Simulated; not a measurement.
The calculation used DFT PBE, scalar-relativistic, plane waves, PAW. All cells share a 420 eV cutoff and Γ-centred k meshes spaced about 0.3 Å⁻¹ or finer (0.25 for metals, 2π included). No spin polarisation.

Temperature and zero-point effects are left out.

Compare these two cells of Na3ScTlP3, each relaxed at this level.

A.

```
Na Sc Tl P
1.0
     5.03324    0.00000    0.00000
     0.00000    5.03324    0.00000
     0.00000    0.00000    8.15849
Na Sc Tl P
3 1 1 3
Direct
  0.50000 0.00000 0.03416
  0.00000 0.50000 0.03416
  0.50000 0.50000 0.64496
  0.00000 0.00000 0.36482
  0.00000 0.00000 0.74368
  0.50000 0.00000 0.38856
  0.00000 0.50000 0.38856
  0.50000 0.50000 0.29994
```

B.

```
Na Sc Tl P
1.0
     4.95258    0.00000    0.00000
     0.00000    4.95258    0.00000
     0.00000    0.00000    7.93920
Na Sc Tl P
3 1 1 3
Direct
  0.50000 0.50000 0.62653
  0.50000 0.00000 0.30589
  0.00000 0.50000 0.30589
  0.50000 0.50000 0.01310
  0.00000 0.00000 0.64736
  0.50000 0.00000 0.91396
  0.00000 0.50000 0.91396
  0.00000 0.00000 0.01281
```

Problem. Which form is favoured at zero pressure, and by what margin per atom?

Solution. A is lower, by 19 meV/atom. A has space group P4mm (No. 99), 25.8 Å³/atom and no gap on its mesh; B has space group P4mm (No. 99), 24.3 Å³/atom and no gap. Counting P atoms around Na, Sc and Tl (those within 1.25 times the shortest such distance or 1.15 times the sum of covalent radii; a plus sign parts nearer from farther groups; the shortest distance is added where it is long for a bond; a slash parts the counts of unlike sites), A has Na 1+2/1+4, Sc 4, Tl 4 from 3.8 Å and B has Na 1+2/4 from 3.4 Å, Sc 4, Tl 1+4. The lower one is the more open, so pressure narrows the difference. In A, around Na on a site of symmetry 2mm lie 1 P at 2.89 Å, 2 P at 3.32 Å, 2 Tl at 3.46 Å, 4 Na at 3.56 Å and 2 Sc at 3.69 Å; Sc is surrounded by 4 P at 2.52 Å, 1 Tl at 3.09 Å, 4 P at 3.60 Å and 4 Na at 3.69 Å; Tl is surrounded by 1 Sc at 3.09 Å, 8 Na at 3.46–3.65 Å and 4 P at 3.84 Å; around P on a site of symmetry 2mm lie 2 Sc at 2.52 Å, 2 P at 2.62 Å, 1 Na at 2.89 Å, 2 Na at 3.27 Å, 4 P at 3.56 Å and 2 Tl at 3.84 Å; 2 more sites not described. In B, Na on a site of symmetry 4mm is surrounded by 1 Sc at 3.07 Å, 4 P at 3.37 Å, 4 Tl at 3.51 Å and 4 Na at 3.55 Å; around Sc lie 4 P at 2.60 Å, 1 Na at 3.07 Å and 4 Na at 3.40 Å; Tl has 1 P at 2.90 Å, 4 P at 3.26 Å and 8 Na at 3.51–3.67 Å; P on a site of symmetry 2mm has 2 P at 2.60 Å, 2 Sc at 2.60 Å, 1 Na at 3.11 Å, 2 Tl at 3.26 Å and 2 Na at 3.37 Å; 2 more sites not described. Both come from trial cells of a structure search, whose lowest cell (Cm, 30.5 Å³/atom) lies 157 meV/atom below the lower of the two.

The k mesh leaves some 4 meV/atom of noise in the energy of each metallic cell. These runs have no spin–orbit coupling, which can matter for Tl. Trial moments fell under 0.15 μB along the way in P4mm; another start might hold them. Cells relaxed within their symmetry can be saddle points. Some candidate types were left out of the draw beforehand, so a known form may be missing.

Wall times with 8 atoms in the input, where recorded: PBE single point (2 runs), 7.5 to 8.8 s each; PBE cell relaxation (3 runs), 41 s to 3.2 min each. They ran on one thread of AMD EPYC 9R45 (Zen 5). Launch command: `dft run input.yaml --threads 1 --pin off --max-ram 2560MiB --backend cpu --events-out ev --progress --plain --runs-dir out`. The times give a sense of scale, and aren't a controlled comparison. The hosts were shared, so the times are rough. The program was a development build.
